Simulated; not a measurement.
**Equation of state of palladium, diamond**

These are results of an electronic-structure code, DFT, PBEsol, plane waves (420 eV) with PAW, scalar-relativistic, not measurements. The PAW files were generated under PBE, with cores re-solved for the functional.

The cell is scaled uniformly from the relaxed one, with fractional coordinates and shape fixed. Energies are extrapolated to zero smearing, pressures are those at the given smearing. Magnetic state: ferromagnetic.

```csv
V (Å³/atom),E − E₀ (meV/atom),P (GPa),sphere moment (μB)
20.234,111.2,15.07,0.45
21.154,44.1,8.65,0.47
22.074,9.6,3.72,0.48
22.993,0.1,-0.05,0.48
23.913,9.5,-2.94,0.47
24.833,33.5,-5.20,0.46
25.753,68.9,-6.97,0.46
```

(1) Fit a third-order Birch-Murnaghan equation.

Answers

(1) V₀ = 22.95 Å³/atom, B₀ = 84 GPa, B₀′ = 5.7.

Cost: 7 timed runs behind this (PBEsol equation of state; inputs of 2 atoms) needed 3.6 to 8.5 s of wall time each (median 5.1 s), on 2 threads (processor not recorded). The program was a development build.
